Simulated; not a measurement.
## Two states of V₂CoO₄

```
CELL_PARAMETERS angstrom
0.00000 4.07262 4.07262
4.07262 0.00000 4.07262
4.07262 4.07262 0.00000
ATOMIC_POSITIONS crystal
Co 0.12500 0.12500 0.12500
Co 0.87500 0.87500 0.87500
V 0.50000 0.50000 0.50000
V 0.00000 0.50000 0.50000
V 0.50000 0.50000 0.00000
V 0.50000 0.00000 0.50000
O 0.26100 0.26100 0.26100
O 0.28300 0.73900 0.73900
O 0.26100 0.26100 0.71700
O 0.73900 0.28300 0.73900
O 0.71700 0.26100 0.26100
O 0.73900 0.73900 0.73900
O 0.26100 0.71700 0.26100
O 0.73900 0.73900 0.28300
```

Level: PBE, with U_eff = 1.65 eV on Co d, U_eff = 5.43 eV on V d (all-electron-ortho-atomic projectors); 420 eV; 4×4×4 Γ-centred mesh; fermi-dirac occupations (width 0.1 eV); the program, fixed geometry.

State A: Co1 down, Co2 down, V3 up, V4 up, V5 up, V6 up (collinear spin). State B: Co1 up, Co2 up, V3 up, V4 down, V5 down, V6 down (collinear spin).

Q: Compare the two self-consistent states.

A: State A is lower by 4.2 meV an atom at zero smearing.

| state | free energy (meV/atom) | largest moment in a small sphere (μB) | net moment (μB/cell) | gap on mesh (eV) | pressure (GPa) | largest force (eV/Å) |
| --- | --- | --- | --- | --- | --- | --- |
| A | 0.0 | 2.30 | 2.00 | 2.00 | 36.2 | 1.29 |
| B | 4.2 | 2.31 | 2.00 | 1.97 | 36.5 | 1.51 |

Origin: a known structure type with other elements, at an estimated volume, so it need not be a known compound. Caveats: atoms or cell far from equilibrium; gaps of Fe, Co and Ni magnets come out low on these datasets.

Cost: two timed runs behind this (inputs of 14 atoms) took 2.3 min of wall time each, on 2 threads (processor not recorded). The program was a development build.
